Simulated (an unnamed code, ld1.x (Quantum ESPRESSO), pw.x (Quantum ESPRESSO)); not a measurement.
From atom to crystal: ultrasoft potential for Ni (Z = 28)

nickel (Ni), ultrasoft, made with ld1.x (Quantum ESPRESSO) 7.5 (PBE, scalar-relativistic). Core [Ar], reference 3d8 4s2 4p0. Waves: 4s (bound): rcut 1.80, rcutus 2.05 bohr; 4s channel at 0.05 Ry: rcut 1.80, rcutus 2.05 bohr; 4p (bound, empty): rcut 2.30, rcutus 2.85 bohr; 4p channel at 0.25 Ry: rcut 2.30, rcutus 2.85 bohr; 3d (bound): rcut 1.20, rcutus 1.50 bohr; 3d channel at 0.55 Ry: rcut 1.20, rcutus 1.50 bohr. Local part: all-electron potential smoothed inside 2.55 bohr (lloc = -1). Core correction: Bessel-smoothed model core inside 1.46 bohr. Augmentation charge: built from norm-conserving waves at rcut, not smoothed further.

Crystal test: bcc Ni in pw.x 7.5, no spin, 16³ k-points, Fermi–Dirac smearing 0.01 Ry, cutoffs 100/800 Ry. The reference is all-electron LAPW (unnamed code) with the same functional, mesh and smearing; V0 and B0 come from Birch–Murnaghan fits to the pressures at five volumes. Errors are pseudo minus all-electron; Δ is the rms difference of the E(V) curves that follow from these fits, minima aligned, over ±6 % about the mean V0. Mesh and smearing are coarse, so the numbers serve the comparison and aren't converged zero-temperature values; the lattice is a test structure that the element need not adopt. Spin polarisation and strong correlation are left out, which matters for this element.

All-electron: a0 = 2.798 Å (V0 = 10.96 Å³/atom), B0 = 193.3 GPa.

Problem. How far does the potential miss the all-electron equation of state?

Solution. mean pressure error (GPa): +1.72; a0 (Å): 2.806; a0 error (%): +0.28; B0 error (%): +2.5; Δ (meV/atom): 4.1. The largest radius (2.85 bohr) exceeds half the bond length (2.29 bohr), so the spheres overlap, which is one possible source of error among others. Atomic configuration tests: 1 of 7 tests not solved or not reliable.

| V (Å³/atom) | P all-electron (GPa) | P pseudo (GPa) |
| --- | --- | --- |
| 10.434 | 10.64 | 13.05 |
| 10.708 | 4.67 | 6.70 |
| 10.983 | -0.48 | 1.20 |
| 11.258 | -4.92 | -3.54 |
| 11.532 | -8.74 | -7.63 |

Problem. At the middle volume, how do free energy and pressure move when the wave cutoff is lowered (ecutrho held at 800 Ry)?

Solution.

| cutoff (Ry) | shift of F (meV/atom) | shift of P (GPa) |
| --- | --- | --- |
| 45 | +153.0 | -5.54 |
| 60 | +76.6 | -3.49 |
| 80 | +3.7 | +0.10 |

The run at the middle volume (145 k-points, 9 iterations) took about 32 s on one core of a shared host (Neoverse-V1, 32 threads, 247 GiB, load 9).
